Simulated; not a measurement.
## Be₂C: rattling a relaxed structure

All numbers below come from an electronic-structure code, DFT PBE, scalar-relativistic, plane waves, PAW. Cutoff 420 eV; k points 12×12×12 on the computed 3-atom cell (Γ-centred); Gaussian smearing, width 0.02 eV; no spin polarisation.

The cell below (3 atoms, Fm-3m (No. 225)) is relaxed within its symmetry. It is a trial structure, and others of Be₂C can lie lower.

```yaml
crystal:
  lattice:
    - [0.00000, 2.16421, 2.16421]
    - [2.16421, 0.00000, 2.16421]
    - [2.16421, 2.16421, 0.00000]
  atoms:
    - { symbol: Be, position: [0.75000, 0.75000, 0.75000] }
    - { symbol: Be, position: [0.25000, 0.25000, 0.25000] }
    - { symbol: C, position: [0.00000, 0.00000, 0.00000] }
```

For the test a repeat of it with 6 atoms was strained at random by about 1.5 %, the atoms were moved at random (σ = 0.05 Å), and all was relaxed without symmetry on a coarse k mesh with 0.1 eV smearing.

Task: What happens?

Result: It returns to Fm-3m (No. 225), within 1 meV/atom of the start's energy. No instability shows in this cell, though one random start can't exclude a very soft mode.

Cost: 3 runs of about 2.3 core-minutes in all, on Intel Xeon Platinum 8259CL (Skylake/Cascade Lake) (shared hosts).